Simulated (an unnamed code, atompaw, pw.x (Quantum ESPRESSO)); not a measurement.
## Equation-of-state test of one PAW (atompaw) potential (B)

```json
{"Element": "boron (B)", "Generator": "atompaw 4.2.0.5", "Type": "PAW", "Functional": "LDA (PW92)", "Relativity": "scalar-relativistic", "Frozen core": "[He]", "Valence charge": "3", "Reference configuration": "2s1 2p2", "Partial waves": "2s (bound): rc 3.00 bohr; 2s channel at -0.25 Ry: rc 3.00 bohr; 2p (bound): rc 3.00 bohr; 2p channel at 0.05 Ry: rc 3.00 bohr; 3d channel at 0.45 Ry: rc 2.45 bohr", "Local potential": "bessel scheme, radius 2.00 bohr", "Core correction": "smooth core density matched at 1.85 bohr", "Augmentation charge": "besselshape compensation charge, radius 2.75 bohr; PAW radius 3.00 bohr; waves and projectors: custom polynom2 7 10 vanderbiltortho"}
```

Crystal test: diamond B in pw.x 7.5, no spin, 11³ k-points, Fermi–Dirac smearing 0.01 Ry, cutoffs 40/400 Ry. The reference is all-electron LAPW (unnamed code) with the same functional, mesh and smearing; V0 and B0 come from Birch–Murnaghan fits to the pressures at five volumes. Errors are pseudo minus all-electron; Δ is the rms difference of the E(V) curves that follow from these fits, minima aligned, over ±6 % about the mean V0. Mesh and smearing are coarse, so the numbers serve the comparison and aren't converged zero-temperature values; the lattice is a test structure that the element need not adopt.

All-electron: a0 = 4.003 Å (V0 = 8.02 Å³/atom), B0 = 189.6 GPa.

Question: How far does the potential miss the all-electron equation of state?

Answer: converged, but broken (pressure over 100 GPa off). The pressure does not cross zero within the volumes sampled, so no fit is given. The largest radius (3.00 bohr) exceeds half the bond length (1.64 bohr), so the spheres overlap, which is one possible source of error among others. A pressure error of this size marks a broken potential; the numbers have no physical meaning.

| V (Å³/atom) | P all-electron (GPa) | P pseudo (GPa) |
| --- | --- | --- |
| 7.621 | 10.51 | 147.66 |
| 7.821 | 4.90 | 139.35 |
| 8.022 | -0.11 | 131.66 |
| 8.223 | -4.58 | 124.47 |
| 8.423 | -8.58 | 117.73 |

Question: At the middle volume, how do free energy and pressure move when the wave cutoff is lowered (ecutrho held at 400 Ry)?

Answer:

| cutoff (Ry) | shift of F (meV/atom) | shift of P (GPa) |
| --- | --- | --- |
| 18 | +37.3 | -0.55 |
| 24 | +20.3 | -0.58 |
| 32 | +3.2 | +0.11 |

Input at the middle volume:

```
&control
  calculation='scf', prefix='x', pseudo_dir='./', outdir='./tmp', tstress=.true., disk_io='low'
/
&system
  ibrav=0, nat=2, ntyp=1, ecutwfc=40, ecutrho=400, nbnd=10,
  occupations='smearing', smearing='fd', degauss=0.01
/
&electrons
  conv_thr=1e-09, mixing_beta=0.4, electron_maxstep=70
/
ATOMIC_SPECIES
B 1.0 B.UPF
CELL_PARAMETERS angstrom
  0.00000000 2.00183166 2.00183166
  2.00183166 0.00000000 2.00183166
  2.00183166 2.00183166 0.00000000
ATOMIC_POSITIONS crystal
B 0.0000 0.0000 0.0000
B 0.2500 0.2500 0.2500
K_POINTS automatic
11 11 11 0 0 0
```

```bash
pw.x < B.scf.in > B.scf.out
```

Lines of the output:

```
Message from routine setup:
     using ibrav=0 with symmetry is DISCOURAGED, use correct ibrav instead
     lattice parameter (alat)  =       5.3498  a.u.
     unit-cell volume          =     108.2703 (a.u.)^3
     number of electrons       =         6.00
     number of Kohn-Sham states=           10
     kinetic-energy cutoff     =      40.0000  Ry
     charge density cutoff     =     400.0000  Ry
     scf convergence threshold =      1.0E-09
     Exchange-correlation= SLA PW NOGX NOGC
     number of k points=    56  Fermi-Dirac smearing, width (Ry)=  0.0100
     iteration #  1     ecut=    40.00 Ry     beta= 0.40
     total energy              =     -21.10841142 Ry
     estimated scf accuracy    <       0.01540920 Ry
     iteration #  2     ecut=    40.00 Ry     beta= 0.40
     total energy              =     -21.11630677 Ry
     estimated scf accuracy    <       0.00443959 Ry
     iteration #  3     ecut=    40.00 Ry     beta= 0.40
     total energy              =     -21.11675810 Ry
     estimated scf accuracy    <       0.00001142 Ry
     iteration #  4     ecut=    40.00 Ry     beta= 0.40
     total energy              =     -21.11682187 Ry
     estimated scf accuracy    <       0.00000112 Ry
     iteration #  5     ecut=    40.00 Ry     beta= 0.40
     total energy              =     -21.11682229 Ry
     estimated scf accuracy    <       0.00000001 Ry
     iteration #  6     ecut=    40.00 Ry     beta= 0.40
     total energy              =     -21.11682233 Ry
     estimated scf accuracy    <       0.00000002 Ry
     iteration #  7     ecut=    40.00 Ry     beta= 0.40
     the Fermi energy is     7.8080 ev
!    total energy              =     -21.11682233 Ry
     estimated scf accuracy    <          3.1E-11 Ry
     smearing contrib. (-TS)   =      -0.00442131 Ry
     The total energy is F=E-TS. E is the sum of the following terms:
     one-electron contribution =       6.70242480 Ry
     hartree contribution      =       0.63387043 Ry
     xc contribution           =      -4.22952661 Ry
     ewald contribution        =     -12.81583132 Ry
     one-center paw contrib.   =     -11.40333833 Ry
     convergence has been achieved in   7 iterations
          total   stress  (Ry/bohr**3)                   (kbar)     P=     1316.58
```

The run at the middle volume (56 k-points, 7 iterations) took about 11 s on one core of a shared host (Intel(R) Xeon(R) Platinum 8259CL CPU @ 2.50GHz, 96 threads, 755 GiB, load 80).
